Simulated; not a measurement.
Theory: DFT PBE, scalar-relativistic, plane waves, PAW. All cells share a 420 eV cutoff and Γ-centred k meshes spaced about 0.3 Å⁻¹ or finer (0.25 for metals, 2π included). No spin polarisation in the final relaxations.

Each of these unrelaxed guesses is relaxed in cell and atoms within its symmetry. A guess keeps its type if space group and coordination stay and the shape of the cell changes little (axis ratios within about 15 %, angles within 6°); the volume may change.

1. Zr2Zn2N

```
Zr Zn N
1.0
     6.72917    0.00000    0.00000
     0.00000    6.72950    0.00000
     0.00000    0.00000    3.39158
Zr Zn N
4 4 2
Direct
  0.17718 0.32291 0.50000
  0.82282 0.67709 0.50000
  0.67718 0.17709 0.50000
  0.32282 0.82291 0.50000
  0.61624 0.88143 0.00000
  0.38376 0.11857 0.00000
  0.11624 0.61857 0.00000
  0.88376 0.38143 0.00000
  0.50000 0.50000 0.00000
  0.00000 0.00000 0.00000
```

2. Hf4Si

```
Hf Si
1.0
     1.49033    0.86044   12.17628
    -1.49033    0.86044   12.17628
     0.00000   -1.72089   12.17628
Hf Si
4 1
Direct
  0.39822 0.39822 0.39822
  0.79960 0.79960 0.79960
  0.20040 0.20040 0.20040
  0.60178 0.60178 0.60178
  0.00000 0.00000 0.00000
```

3. Al4Ga3

```
Al Ga
1.0
     1.41700    0.81811   16.20000
    -1.41700    0.81811   16.20000
     0.00000   -1.63621   16.20000
Al Ga
4 3
Direct
  0.42857 0.42857 0.42857
  0.14286 0.14286 0.14286
  0.85714 0.85714 0.85714
  0.57143 0.57143 0.57143
  0.71429 0.71429 0.71429
  0.00000 0.00000 0.00000
  0.28571 0.28571 0.28571
```

4. Sc2Ga4N

```
Sc Ga N
1.0
     3.20000    0.00000    0.00000
    -1.60000    2.77128    0.00000
     0.00000    0.00000   13.00000
Sc Ga N
2 4 1
Direct
  0.66667 0.33333 0.90400
  0.33333 0.66667 0.09600
  0.00000 0.00000 0.73800
  0.66667 0.33333 0.58000
  0.00000 0.00000 0.26200
  0.33333 0.66667 0.42000
  0.00000 0.00000 0.00000
```

**Question.** Which keep their type?

**Answer.** Guesses 2, 3 and 4 keep their type.

```json
{"guess": "1", "kept": "no", "start group": "Pbam", "end group": "Cmmm", "V start (Å³/atom)": "15.4", "V end": "15.9", "b/a and c/a, end over start": "-", "nearest neighbours start": "N 12, Zn 1, Zr 6", "nearest neighbours end": "N 6, Zn 1, Zr 2"}
{"guess": "2", "kept": "yes", "start group": "R-3m", "end group": "R-3m", "V start (Å³/atom)": "18.7", "V end": "21.1", "b/a and c/a, end over start": "1.00, 0.91", "nearest neighbours start": "Hf 12, Si 12", "nearest neighbours end": "Hf 12, Si 12"}
{"guess": "3", "kept": "yes", "start group": "R-3m", "end group": "R-3m", "V start (Å³/atom)": "16.1", "V end": "17.5", "b/a and c/a, end over start": "1.00, 1.00", "nearest neighbours start": "Al 12, Ga 12", "nearest neighbours end": "Al 12, Ga 12"}
{"guess": "4", "kept": "yes", "start group": "P-3m1", "end group": "P-3m1", "V start (Å³/atom)": "16.5", "V end": "17.0", "b/a and c/a, end over start": "1.00, 1.01", "nearest neighbours start": "Ga 6, N 6, Sc 3", "nearest neighbours end": "Ga 6, N 6, Sc 3"}
```

Neighbours count within 15 % of an atom's shortest distance; end groups are read at 0.02 Å (0.05 Å in metals).

Spin–orbit coupling, which can matter for Hf, is left out. With atoms moved at random, Zr2Zn2N Cmmm came back. Without a clear test, and held by symmetry: Hf4Si R-3m, Al4Ga3 R-3m and Sc2Ga4N P-3m1.

Run times: 8 of the runs behind this (inputs of 5 to 10 atoms; 1 unconverged or failed) lasted 13 s to 2.4 min of wall time each (median 49 s), on one thread of AMD EPYC 9R45 (Zen 5) or Intel Xeon 6975P-C (Granite Rapids). Launch command: `dft run input.yaml --threads 1 --pin off --max-ram 2560MiB --backend cpu --events-out ev --progress --plain --runs-dir out`. The hosts were shared with other jobs. The program was a development build.
